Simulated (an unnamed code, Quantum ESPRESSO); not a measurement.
# Screening and band shifts of honeycomb BP, 3 layers, AB stacking, part 2 of 6

Wanted: polarisability and gap of honeycomb BP, 3 layers, AB stacking against a perpendicular field.

Quantum ESPRESSO 7.5; plane-wave DFT, PBEsol, GBRV ultrasoft pseudopotentials; geometry and cross-check by the unnamed code with PAW datasets.

So far: Starting point; Geometry from the unnamed code.

## (3) SCF with pw.x: no field

The zero-field run is the reference. tefield and dipfield are on already, so that all runs share k-points and boundary.

Level of this step: plane-wave DFT, PBEsol, GBRV ultrasoft pseudopotentials (Quantum ESPRESSO 7.5).

f0.in reads:

```
&control
  prefix = 'f0'
  outdir = './out'
  pseudo_dir = './pseudo'
  calculation = 'scf'
  tprnfor = .true.
  tefield = .true.
  dipfield = .true.
/
&system
  ibrav = 0
  nat = 6
  ntyp = 2
  ecutwfc = 40
  ecutrho = 200
  occupations = 'smearing'
  smearing = 'fd'
  degauss = 0.004
  edir = 3
  emaxpos = 0.97
  eopreg = 0.04
  eamp = 0.0
/
&electrons
  conv_thr = 1e-09
  mixing_beta = 0.4
  electron_maxstep = 120
  mixing_mode = 'plain'
/
ATOMIC_SPECIES
  P   30.9738  p_pbesol_v1.5.uspp.F.UPF
  B   10.8100  b_pbesol_v1.4.uspp.F.UPF
CELL_PARAMETERS angstrom
  3.20152549905800 -0.00000000000000 -0.00000000000000
  -1.60076274952900 2.77260241304788 -0.00000000000000
  -0.00000000000000 -0.00000000000000 23.60000000000000
ATOMIC_POSITIONS crystal
  P   0.666666666667 0.333333333333 0.351918503283
  B   0.333333333333 0.666666666667 0.350950696106
  P   -0.000000000000 -0.000000000000 0.500016022310
  B   0.666666666667 0.333333333333 0.500016080763
  P   0.666666666667 0.333333333333 0.648065616959
  B   0.333333333333 0.666666666667 0.649033080579
K_POINTS automatic
  12 12 1 0 0 0
```

The run is started by

```
$ OMP_NUM_THREADS=1 mpirun -n 4 pw.x -nk 4 -in f0.in > f0.out
```

The program printed:

```text
Program PWSCF v.7.5 starts
[citation notice left out]

     Parallel version (MPI & OpenMP), running on       4 processor cores
     Number of MPI processes:                 4
     Threads/MPI process:                     1

     MPI processes distributed on     1 nodes
[...]
Current dimensions of program PWSCF are:
     Max number of different atomic species (ntypx) = 10
     Max number of k-points (npk) =  40000
     Max angular momentum in pseudopotentials (lmaxx) =  4
     Presently no symmetry can be used with electric field

     K-points division:     npool     =       4
     Subspace diagonalization in iterative solution of the eigenvalue problem:
     a serial algorithm will be used

     G-vector sticks info
     --------------------
     sticks:   dense  smooth     PW     G-vecs:    dense   smooth      PW
     Sum         511     409    139                67659    48251    9519

     Using Slab Decomposition

     bravais-lattice index     =            0
     lattice parameter (alat)  =       6.0500  a.u.
     unit-cell volume          =    1413.6867 (a.u.)^3
     number of atoms/cell      =            6
     number of atomic types    =            2
     number of electrons       =        24.00
     number of Kohn-Sham states=           16
     kinetic-energy cutoff     =      40.0000  Ry
     charge density cutoff     =     200.0000  Ry
     scf convergence threshold =      1.0E-09
     mixing beta               =       0.4000
     number of iterations used =            8  plain     mixing
     Exchange-correlation= SLA  PW   PSX  PSC
                           (   1   4  10   8   0   0   0)

     celldm(1)=   6.050006  celldm(2)=   0.000000  celldm(3)=   0.000000
     celldm(4)=   0.000000  celldm(5)=   0.000000  celldm(6)=   0.000000

     crystal axes: (cart. coord. in units of alat)
               a(1) = (   1.000000  -0.000000  -0.000000 )
               a(2) = (  -0.500000   0.866025  -0.000000 )
               a(3) = (  -0.000000  -0.000000   7.371486 )

     reciprocal axes: (cart. coord. in units 2 pi/alat)
               b(1) = (  1.000000  0.577350  0.000000 )
               b(2) = (  0.000000  1.154701  0.000000 )
               b(3) = (  0.000000  0.000000  0.135658 )

     PseudoPot. # 1 for P  read from file:
     ./pseudo/p_pbesol_v1.5.uspp.F.UPF
     Pseudo is Ultrasoft + core correction, Zval =  5.0
     Generated by new atomic code, or converted to UPF format
     Using radial grid of  903 points,  6 beta functions with:
                l(1) =   0
                l(2) =   0
                l(3) =   1
                l(4) =   1
                l(5) =   2
                l(6) =   2
     Q(r) pseudized with  8 coefficients,  rinner =    1.300   1.300   1.300
                                                       1.300   1.300

     PseudoPot. # 2 for B  read from file:
     ./pseudo/b_pbesol_v1.4.uspp.F.UPF
     Pseudo is Ultrasoft + core correction, Zval =  3.0
     Generated by new atomic code, or converted to UPF format
     Using radial grid of  781 points,  4 beta functions with:
                l(1) =   0
                l(2) =   0
                l(3) =   1
                l(4) =   1
     Q(r) pseudized with  8 coefficients,  rinner =    1.100   1.100   1.100

     atomic species   valence    mass     pseudopotential
     P                 5.00    30.97380     P ( 1.00)
     B                 3.00    10.81000     B ( 1.00)

     No symmetry found

   Cartesian axes

     site n.     atom                  positions (alat units)
         1        P      tau(   1) = (   0.5000000   0.2886751   2.5941623  )
         2        B      tau(   2) = (  -0.0000000   0.5773503   2.5870281  )
         3        P      tau(   3) = (   0.0000000   0.0000000   3.6858610  )
         4        B      tau(   4) = (   0.5000000   0.2886751   3.6858615  )
         5        P      tau(   5) = (   0.5000000   0.2886751   4.7772065  )
         6        B      tau(   6) = (  -0.0000000   0.5773503   4.7843382  )

     number of k points=    74  Fermi-Dirac smearing, width (Ry)=  0.0040
                       cart. coord. in units 2pi/alat
        k(    1) = (   0.0000000   0.0000000   0.0000000), wk =   0.0138889
        k(    2) = (   0.0000000   0.0962250   0.0000000), wk =   0.0277778
        k(    3) = (   0.0000000   0.1924501   0.0000000), wk =   0.0277778
        k(    4) = (   0.0000000   0.2886751   0.0000000), wk =   0.0277778
        k(    5) = (   0.0000000   0.3849002   0.0000000), wk =   0.0277778
        k(    6) = (   0.0000000   0.4811252   0.0000000), wk =   0.0277778
        k(    7) = (   0.0000000  -0.5773503   0.0000000), wk =   0.0138889
        k(    8) = (   0.0833333   0.0481125   0.0000000), wk =   0.0277778
        k(    9) = (   0.0833333   0.1443376   0.0000000), wk =   0.0277778
        k(   10) = (   0.0833333   0.2405626   0.0000000), wk =   0.0277778
[...]
k(   74) = (  -0.5000000  -0.8660254   0.0000000), wk =   0.0138889

     Dense  grid:    67659 G-vectors     FFT dimensions: (  27,  27, 216)

     Smooth grid:    48251 G-vectors     FFT dimensions: (  25,  25, 180)

     Initial potential from superposition of free atoms

     starting charge      23.9987, renormalised to      24.0000

     negative rho (up, down):  6.886E-05 0.000E+00

     Adding external electric field

     Computed dipole along edir(3) :
        Dipole               -0.0000 Ry au,         -0.0000 Debye
        Dipole field         -0.0000 Ry au,

        Potential amp.        0.0000 Ry
        Total length         42.8136 bohr

     Starting wfcs are   24 randomized atomic wfcs

     Self-consistent Calculation

     iteration #  1     ecut=    40.00 Ry     beta= 0.40
     Davidson diagonalization with overlap
     ethr =  1.00E-02,  avg # of iterations =  3.3

     negative rho (up, down):  7.790E-05 0.000E+00

     Adding external electric field

     Computed dipole along edir(3) :
        Dipole               -0.0000 Ry au,         -0.0001 Debye
        Dipole field         -0.0000 Ry au,

        Potential amp.        0.0000 Ry
        Total length         42.8136 bohr

     total energy              =     -65.45556164 Ry
     estimated scf accuracy    <       0.49400743 Ry

     iteration #  2     ecut=    40.00 Ry     beta= 0.40
[...]
negative rho (up, down):  1.032E-04 0.000E+00

[...]
Dipole                0.0003 Ry au,          0.0008 Debye
[...]
total energy              =     -65.48796159 Ry
     estimated scf accuracy    <       0.06362220 Ry

     iteration #  3     ecut=    40.00 Ry     beta= 0.40
[...]
negative rho (up, down):  1.419E-04 0.000E+00

[...]
Dipole               -0.0008 Ry au,         -0.0021 Debye
[...]
total energy              =     -65.49238984 Ry
     estimated scf accuracy    <       0.01053676 Ry

     iteration #  4     ecut=    40.00 Ry     beta= 0.40
[...]
negative rho (up, down):  1.548E-04 0.000E+00

[...]
Dipole                0.0006 Ry au,          0.0016 Debye
[...]
total energy              =     -65.49398394 Ry
     estimated scf accuracy    <       0.00146163 Ry

     iteration #  5     ecut=    40.00 Ry     beta= 0.40
[...]
negative rho (up, down):  1.683E-04 0.000E+00

[...]
Dipole               -0.0028 Ry au,         -0.0070 Debye
[...]
total energy              =     -65.49419138 Ry
     estimated scf accuracy    <       0.00019987 Ry

     iteration #  6     ecut=    40.00 Ry     beta= 0.40
[...]
negative rho (up, down):  1.717E-04 0.000E+00

[...]
Dipole                0.0025 Ry au,          0.0064 Debye
[...]
total energy              =     -65.49432410 Ry
     estimated scf accuracy    <       0.00005671 Ry

     iteration #  7     ecut=    40.00 Ry     beta= 0.40
[...]
negative rho (up, down):  1.736E-04 0.000E+00

[...]
Dipole               -0.0001 Ry au,         -0.0003 Debye
[...]
total energy              =     -65.49432895 Ry
     estimated scf accuracy    <       0.00001159 Ry

     iteration #  8     ecut=    40.00 Ry     beta= 0.40
[...]
negative rho (up, down):  1.750E-04 0.000E+00

[...]
Dipole               -0.0001 Ry au,         -0.0003 Debye
[...]
total energy              =     -65.49433171 Ry
     estimated scf accuracy    <       0.00000069 Ry

     iteration #  9     ecut=    40.00 Ry     beta= 0.40
[...]
negative rho (up, down):  1.758E-04 0.000E+00

[...]
Dipole                0.0001 Ry au,          0.0001 Debye
[...]
total energy              =     -65.49433220 Ry
     estimated scf accuracy    <       0.00000018 Ry

     iteration # 10     ecut=    40.00 Ry     beta= 0.40
[...]
negative rho (up, down):  1.762E-04 0.000E+00

[...]
Dipole                0.0000 Ry au,          0.0001 Debye
[...]
total energy              =     -65.49433224 Ry
     estimated scf accuracy    <       0.00000009 Ry

     iteration # 11     ecut=    40.00 Ry     beta= 0.40
[...]
negative rho (up, down):  1.764E-04 0.000E+00

[...]
Dipole                0.0000 Ry au,          0.0000 Debye
[...]
total energy              =     -65.49433225 Ry
     estimated scf accuracy    <          2.3E-09 Ry

     iteration # 12     ecut=    40.00 Ry     beta= 0.40
[...]
negative rho (up, down):  1.765E-04 0.000E+00

[...]
Dipole                0.0000 Ry au,          0.0000 Debye
[...]
total energy              =     -65.49433225 Ry
     estimated scf accuracy    <          1.1E-09 Ry

     iteration # 13     ecut=    40.00 Ry     beta= 0.40
[...]
negative rho (up, down):  1.767E-04 0.000E+00

[...]
Dipole                0.0000 Ry au,          0.0000 Debye
[...]
End of self-consistent calculation

          k = 0.0000 0.0000 0.0000 (  5945 PWs)   bands (ev):

   -14.3951 -14.2577 -13.9861  -5.6804  -4.7561  -3.5329  -2.1504  -2.1504
    -2.1423  -2.1423  -2.0163  -2.0163   3.3946   3.9324   4.1053   4.1092

          k = 0.0000 0.0962 0.0000 (  5995 PWs)   bands (ev):

   -14.2874 -14.1512 -13.8806  -5.5610  -4.6412  -3.4231  -2.7001  -2.6811
    -2.5433  -2.3663  -2.3512  -2.2173   3.5003   3.8593   3.8777   4.1004

          k = 0.0000 0.1925 0.0000 (  6001 PWs)   bands (ev):

   -13.9671 -13.8343 -13.5671  -5.2052  -4.3091  -3.9896  -3.9524  -3.7825
    -3.0970  -2.8577  -2.8321  -2.6865   3.3559   3.4386   3.6367   3.9983

          k = 0.0000 0.2887 0.0000 (  6025 PWs)   bands (ev):

   -13.4439 -13.3178 -13.0568  -5.5380  -5.4767  -5.3004  -4.6180  -3.7240
    -3.3895  -3.3568  -3.2033  -2.5719   2.8576   2.9537   3.2503   4.1227

          k = 0.0000 0.3849 0.0000 (  6042 PWs)   bands (ev):

   -12.7444 -12.6305 -12.3811  -7.0539  -6.9800  -6.7889  -3.8258  -3.8214
    -3.7891  -3.6311  -2.9702  -1.8988   2.2943   2.4373   2.7142   2.8222

          k = 0.0000 0.4811 0.0000 (  6052 PWs)   bands (ev):

   -11.9551 -11.8684 -11.6471  -8.3291  -8.2617  -8.0754  -4.1047  -4.0660
    -3.9057  -2.8723  -2.1143  -1.3050   1.1342   1.5336   2.1884   2.2043

[...]
the Fermi energy is    -0.1065 ev

!    total energy              =     -65.49433225 Ry
     estimated scf accuracy    <          1.4E-11 Ry
     smearing contrib. (-TS)   =      -0.00000349 Ry
     internal energy E=F+TS    =     -65.49432877 Ry

     The total energy is F=E-TS. E is the sum of the following terms:
     one-electron contribution =    -554.04705778 Ry
     hartree contribution      =     282.51927469 Ry
     xc contribution           =     -26.36050748 Ry
     ewald contribution        =     232.39396180 Ry
     electric field correction =       0.00000000 Ry

     convergence has been achieved in  13 iterations

     negative rho (up, down):  1.767E-04 0.000E+00

     Forces acting on atoms (cartesian axes, Ry/au):

     atom    1 type  1   force =    -0.00000001   -0.00000001   -0.00124911
     atom    2 type  2   force =     0.00000000   -0.00000001   -0.00059941
     atom    3 type  1   force =     0.00000007    0.00000003   -0.00001688
     atom    4 type  2   force =    -0.00000005   -0.00000002   -0.00000154
     atom    5 type  1   force =     0.00000000    0.00000001    0.00125423
     atom    6 type  2   force =    -0.00000001   -0.00000001    0.00061271

     Total force =     0.001967     Total SCF correction =     0.000008

[...]
=------------------------------------------------------------------------------=
   JOB DONE.
=------------------------------------------------------------------------------=
[key lines of the parts left out:]
Dipole field          0.0000 Ry au,
```

This step gave:

| Property | Result |
| --- | --- |
| free energy | -891.0958 eV |
| Fermi energy | -0.1065 eV |
| dipole along the normal | 0 e·Å |
| valence top, on the run's zero | -0.5270 eV |
| conduction bottom, on the run's zero | 0.2439 eV |
| gap by band count | 0.7710 eV |

The run needed 13 iterations to bring the estimated error under 1e-09 Ry; the largest force on any atom, held or free, is 0.03 eV/Å.

## (4) Electrostatic potential

plot_num = 11 writes the bare and Hartree potential. It leaves out exchange and correlation, which fade slowly, so it flattens close to the surface.

f0.pot.in reads:

```
&inputpp
  prefix = 'f0'
  outdir = './out'
  filplot = 'f0.pot.dat'
  plot_num = 11
/
```

The run is started by

```
$ OMP_NUM_THREADS=1 mpirun -n 4 pp.x -in f0.pot.in > f0.pot.out
```

This step gave:

```
slope of the potential above                                          : -6.48e-7 eV/Å
upper vacuum line continued to the top atoms, over the valence top    : 5.220 eV
slope of the potential below                                          : -2.92e-6 eV/Å
lower vacuum line continued to the bottom atoms, over the valence top : 5.220 eV
vacuum level at the upper face over the valence top of the mesh       : 5.220 eV
vacuum level at the lower face over the valence top of the mesh       : 5.220 eV
```

The vacuum is flat to 0.1 meV/Å, so its level is well defined. Inside the slab the curve depends on the local part of the pseudopotentials; only the vacuum level has a meaning of its own.

[end of part 2 of 6]

[Logs are printed without paths, hosts, clocks, repeated set-up lines and the standing remarks that a program may print on its own settings, such as how far it seeks lower states.]

[Hosts, paths, dates, database ids (printed as entryN), source tags and the programs' standing remarks are cut or masked in the printed files.]

[Maps of the electrostatic potential energy from the unnamed code leave out the sawtooth potential of an applied field or a dipole correction, so their vacuum need not be flat; planar profiles and work functions include it.]
